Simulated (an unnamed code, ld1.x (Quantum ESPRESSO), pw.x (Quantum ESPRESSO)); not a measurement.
**Equation-of-state test of one ultrasoft potential (aluminium)**

```
Element                 : aluminium (Al)
Generator               : ld1.x (Quantum ESPRESSO) 7.5
Type                    : ultrasoft
Functional              : PBEsol
Relativity              : scalar-relativistic
Frozen core             : [Ne]
Valence charge          : 3
Reference configuration : 3s2 3p1
Partial waves           : 3s (bound): rcut 1.40, rcutus 1.90 bohr; 3s channel at -0.05 Ry: rcut 1.40, rcutus 1.90 bohr; 3p (bound): rcut 1.85, rcutus 2.00 bohr; 3p channel at 0.45 Ry: rcut 1.85, rcutus 2.00 bohr; 3d channel at 0.4 Ry: rcut 1.55, rcutus 1.65 bohr
Local potential         : all-electron potential smoothed inside 1.70 bohr (lloc = -1)
Core correction         : none
Augmentation charge     : built from norm-conserving waves at rcut, not smoothed further
```

Crystal test: bcc Al in pw.x 7.5, no spin, 14³ k-points, Fermi–Dirac smearing 0.01 Ry, cutoffs 40/600 Ry. The reference is all-electron LAPW (unnamed code) with the same functional, mesh and smearing; V0 and B0 come from Birch–Murnaghan fits to the pressures at five volumes. Errors are pseudo minus all-electron; Δ is the rms difference of the E(V) curves that follow from these fits, minima aligned, over ±6 % about the mean V0. Mesh and smearing are coarse, so the numbers serve the comparison and aren't converged zero-temperature values; the lattice is a test structure that the element need not adopt.

```json
{"V (Å³/atom)": "15.746", "P all-electron (GPa)": "4.37", "P pseudo (GPa)": "4.67"}
{"V (Å³/atom)": "16.161", "P all-electron (GPa)": "2.13", "P pseudo (GPa)": "2.44"}
{"V (Å³/atom)": "16.575", "P all-electron (GPa)": "0.16", "P pseudo (GPa)": "0.48"}
{"V (Å³/atom)": "16.989", "P all-electron (GPa)": "-1.55", "P pseudo (GPa)": "-1.23"}
{"V (Å³/atom)": "17.404", "P all-electron (GPa)": "-3.06", "P pseudo (GPa)": "-2.74"}
```

All-electron: a0 = 3.215 Å (V0 = 16.61 Å³/atom), B0 = 72.6 GPa.

Pseudopotential: mean pressure error (GPa): +0.31; a0 (Å): 3.220; a0 error (%): +0.15; B0 error (%): -2.0; Δ (meV/atom): 1.1.

Q: At the middle volume, how do free energy and pressure move when the wave cutoff is lowered (ecutrho held at 600 Ry)?

A:

```tsv
cutoff (Ry)	shift of F (meV/atom)	shift of P (GPa)
18	+11.5	-0.01
24	+3.0	-0.02
32	+0.6	-0.01
```

The run at the middle volume (104 k-points, 6 iterations) took about 6.8 s on one core of a shared host (Neoverse-V1, 64 threads, 495 GiB, load 23).
